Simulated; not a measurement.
input.yaml

```yaml
crystal:
  lattice:
    - [3.3895683111, 0.0, 0.0]
    - [0.0, 3.3895683111, 0.0]
    - [0.0, 0.0, 3.3895683111]
  atoms:
    - { symbol: Yb, position: [0.0, 0.0, 0.0] }
hamiltonian:
  xc: pbe
  pseudopotentials:
    kind: paw
    paw:
      Yb: "pseudopotentials/Yb.paw"
basis:
  ecutwfc: 420
  fft_grid_basis: typed
kpoints:
  mp_grid: { grid: [15, 15, 15], shift: [0, 0, 0] }
magnetization:
  spin_polarized: false
scf:
  occupations: { method: fermi_dirac, width: 0.1 }
```

Terminal output

```
Engine: dft, x86_64-unknown-linux-gnu
Pseudopotentials: kind: paw
Pseudopotential: Yb, paw, valence charge 24, recommended cutoff 420 eV (normal) 
Functional definition: PBE
  parameter kappa = 0.804
  parameter beta = 0.06672455060314922
  exchange = pbe_x(kappa = kappa, mu = beta*pi^2/3)
  correlation = pbe_c(beta = beta)
Crystal: 1 atoms, lattice volume = 38.943 Å³
Basis set: ecut = 420 eV, 751 PW (Γ)
Bands: 16, of which v1, the nominal top of the filled ones, is band 12 counted from 1 (11 counted from 0)
Symmetry: 48 space group operations
Space group: Pm-3m (ITA 221), of the structure as read, at distance tolerance 3.4e-5 Å
k-points: 120 of 3375
Non-local potential: Yb, projectors of the file, l = 0: 3, l = 1: 2, l = 2: 2, l = 3: 3
PAW form: soft (Blöchl's): semilocal exchange-correlation on the pseudo side does not see the compensation charge
PAW one-centre angular grid: Yb, 590 points (default); XC on 64 Gauss nodes
Initial density: superposition of atomic densities (neutral atoms: chi_scale 0, normalization atom), corrected by the library's trained network
Initial wavefunctions: pseudopotential atomic-orbital guess
Functional: x = pbe(κ = 0.804, μ = 0.2195149727645171), c = pbe(β = 0.06672455060314922)
SCF iter   1: F=—  HF=-13794.563679 eV  |F-HF|=—  |Δ(HF+E_count)|=         —  Δρ=1.06e-2  dr2=3.94e-2  ethr=1.77e-3  ⟨swp⟩=5.6  Hψ=9312  notcnv=0
SCF iter   2: F=—  HF=-13794.552843 eV  |F-HF|=—  |Δ(HF+E_count)|=   1.08e-2  Δρ=5.10e-3  dr2=1.01e-2  ethr=1.64e-4  ⟨swp⟩=1.9  Hψ=4207  notcnv=0
SCF iter   3: F=—  HF=-13794.550753 eV  |F-HF|=—  |Δ(HF+E_count)|=   2.09e-3  Δρ=3.07e-3  dr2=3.55e-3  ethr=4.22e-5  ⟨swp⟩=1.1  Hψ=1947  notcnv=0
SCF iter   4: F=—  HF=-13794.549974 eV  |F-HF|=—  |Δ(HF+E_count)|=   7.80e-4  Δρ=2.47e-4  dr2=2.60e-5  ethr=1.48e-5  ⟨swp⟩=1.6  Hψ=2040  notcnv=0
SCF iter   5: F=—  HF=-13794.549981 eV  |F-HF|=—  |Δ(HF+E_count)|=   7.09e-6  Δρ=1.21e-4  dr2=4.29e-6  ethr=1.08e-7  ⟨swp⟩=2.1  Hψ=3448  notcnv=0
SCF iter   6: F=—  HF=-13794.549981 eV  |F-HF|=—  |Δ(HF+E_count)|=   2.06e-8  Δρ=6.55e-5  dr2=1.54e-6  ethr=1.79e-8  ⟨swp⟩=2.4  Hψ=3377  notcnv=0
SCF iter   7: F=—  HF=-13794.549981 eV  |F-HF|=—  |Δ(HF+E_count)|=   1.84e-7  Δρ=3.14e-5  dr2=3.60e-7  ethr=6.41e-9  ⟨swp⟩=1.0  Hψ=1924  notcnv=0
SCF iter   8: F=-13794.549981 eV  HF=-13794.549981 eV  |F-HF|=8.49e-9  |Δ(HF+E_count)|=   5.58e-8  Δρ=6.54e-6  dr2=1.55e-8  ethr=4.17e-10  ⟨swp⟩=3.0  Hψ=5154  notcnv=0
SCF 1 converged in 8 iterations: F = -13794.549981 eV  dr2 = 1.55e-8
SCF converged after 8 iterations
Free energy (F): -13794.549981 eV
Harris-Foulkes:  -13794.549981 eV  (|F-HF|=8.49e-9)
Internal energy: -13794.466889 eV  (E = F + TS)
E sigma→0 (E₀):  -13794.508435 eV
Entropy (-TS):   -0.083092 eV (-83.092 meV/atom)
Fermi energy:    9.513495 eV
--- Per-component energies (eV) ---
  E_band       = -31.099065
  E_kinetic    = 352.831577
  E_local      = -6572.761433  (includes V_loc(G=0)·N_el)
  E_nonlocal   = 552.616703
  E_hartree    = 2861.735274
  E_xc         = -162.253007
  E_vxc        = -201.942718  (∫ρ·V_xc dr)
  E_paw        = -7355.235128  (= ΣΔE_a)
  E_vpaw       = 114.699613  (= ΣTr[D̂ρ^β])
  E_aug_tail   = 0.000003  (compensation charges beyond the density's cutoff)
  E_ewald      = -3471.400878
  E_smearing   = -0.083092  (= −TS)
  E_closure    = -0.000000  (closes the sum)
  Σ components = -13794.549981   (vs F -13794.549981, Δ=0.00e0)
```

Run time: the run behind this took 5.4 s of wall time on one thread (processor not recorded). The program was a development build.
